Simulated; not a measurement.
All numbers below come from DFT PBE, scalar-relativistic, plane waves, PAW. Settings: cutoff 420 eV, Γ-centred meshes spaced at most about 0.3 Å⁻¹, and about 0.25 Å⁻¹ or finer for metals (2π included), Gaussian smearing. Spin is collinear in cells that carry moments; the others ran without spin or lost their moments.

All energies are static (0 K, no zero-point motion).

Two forms of ScAl4As were relaxed alike.

A. (no moments)

```cif
data_structure
_symmetry_space_group_name_H-M 'P6/mmm'
_symmetry_Int_Tables_number 191
_cell_length_a 4.6725
_cell_length_b 4.6725
_cell_length_c 5.7352
_cell_angle_alpha 90.000
_cell_angle_beta 90.000
_cell_angle_gamma 120.000
_cell_volume 108.44
loop_
_atom_site_label
_atom_site_type_symbol
_atom_site_symmetry_multiplicity
_atom_site_Wyckoff_symbol
_atom_site_fract_x
_atom_site_fract_y
_atom_site_fract_z
_atom_site_occupancy
Sc1 Sc 1 a 0.00000 0.00000 0.00000 1
Al1 Al 4 h 0.33333 0.66667 0.73826 1
As1 As 1 b 0.00000 0.00000 0.50000 1
```

B. (parallel moments up to 0.4 μB)

```cif
data_structure
_symmetry_space_group_name_H-M 'P4/mmm'
_symmetry_Int_Tables_number 123
_cell_length_a 6.2018
_cell_length_b 6.2018
_cell_length_c 3.7534
_cell_angle_alpha 90.000
_cell_angle_beta 90.000
_cell_angle_gamma 90.000
_cell_volume 144.37
loop_
_atom_site_label
_atom_site_type_symbol
_atom_site_symmetry_multiplicity
_atom_site_Wyckoff_symbol
_atom_site_fract_x
_atom_site_fract_y
_atom_site_fract_z
_atom_site_occupancy
Sc1 Sc 1 b 0.00000 0.00000 0.50000 1
Al1 Al 4 o 0.80418 0.50000 0.50000 1
As1 As 1 c 0.50000 0.50000 0.00000 1
```

Question: Which is lower in energy, and by how much?

Answer: A is lower, by 0.46 eV/atom. A has space group P6/mmm (No. 191), 18.1 Å³/atom and no gap on its mesh; B has space group P4/mmm (No. 123), 24.1 Å³/atom and no gap. Counting Al or Sc atoms around As (for each partner element, those within 1.25 times its shortest distance or 1.15 times the sum of covalent radii, where it is the nearest in units of that sum or under 1.3; a plus sign parts groups by distance over the sum of covalent radii), A has As 2+12 and B has As 8. Their magnetic states differ too. The denser one is the lower, and pressure would at first widen the difference. In A, Sc is surrounded by 2 As at 2.87 Å and 12 Al at 3.09 Å; Al has 4 Al at 2.70–2.73 Å, 1 Al at 3.00 Å, 3 As at 3.02 Å and 3 Sc at 3.09 Å; around As lie 2 Sc at 2.87 Å and 12 Al at 3.02 Å. In B, Sc is surrounded by 8 Al at 3.33 Å and 2 Sc at 3.75 Å; Al is surrounded by 1 Al at 2.43 Å, 2 As at 2.66 Å, 2 Al at 2.67 Å and 2 Sc at 3.33 Å; As has 8 Al at 2.66 Å. Both come from invented guesses.

Another magnetic order may lie lower. Cells relaxed within their symmetry can be saddle points.
